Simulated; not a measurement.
The guess for Ta4H3 was proposed by analogy with related compounds (P222, No. 16). Its size is a guess.

```cif
data_structure
_symmetry_space_group_name_H-M 'P 1'
_symmetry_Int_Tables_number 1
_cell_length_a 3.5200
_cell_length_b 4.8800
_cell_length_c 4.9400
_cell_angle_alpha 90.000
_cell_angle_beta 90.000
_cell_angle_gamma 90.000
_cell_volume 84.86
loop_
_atom_site_label
_atom_site_type_symbol
_atom_site_fract_x
_atom_site_fract_y
_atom_site_fract_z
_atom_site_occupancy
Ta1 Ta 0.75000 0.25000 0.75000 1
Ta2 Ta 0.25000 0.75000 0.75000 1
Ta3 Ta 0.75000 0.75000 0.25000 1
Ta4 Ta 0.25000 0.25000 0.25000 1
H1 H 0.50000 0.50000 0.50000 1
H2 H 0.50000 0.00000 0.50000 1
H3 H 0.00000 0.50000 0.00000 1
```

Theory: DFT PBE, scalar-relativistic, plane waves, PAW. Cutoff 420 eV, Gaussian smearing, Γ-centred meshes. Cell and atoms relax first on a coarse mesh, the cell is then made exact in the group found at 0.06 to 0.08 Å, and last on a converged mesh; the steps can't lower the symmetry of their start. No spin polarisation.

A guess keeps its type if space group and coordination stay and the shape of the cell changes little (axis ratios within about 15 %, angles within 6°); the volume may change.

Question: Does this structure survive the relaxation?

Answer: It keeps its type. The symmetry stays P222 (No. 16). The volume per atom shrinks by 5.0 %, from 12.1 to 11.5 Å³. The shortest distance goes from 1.95 Å (Ta–H) to 1.91 Å (Ta–H). Counting neighbours within 15 % of an atom's shortest distance, the start has H 4, Ta 3 and the end H 4, Ta 3.

The last run used a 10×6×6 mesh (in the run's order of axes) for its 7-atom cell and Gaussian smearing of 0.10 eV. Spin–orbit coupling, which can matter for Ta, is left out. The cell is a metal run without spin; a magnetic state may lie lower. A later test with randomly moved atoms came back to the same energy, though modes that don't fit the test's cell weren't probed.

Of two of the runs behind this (PBE cell relaxation; inputs of 7 atoms), the shorter took 13 s of wall time and the longer 95 s, on one thread of Intel Xeon Platinum 8488C (Sapphire Rapids). Launch command: `dft run input.yaml --threads 1 --pin off --max-ram 2560MiB --backend cpu --events-out ev --progress --plain --runs-dir out`. The hosts were shared, so the times are rough. The program was a development build.
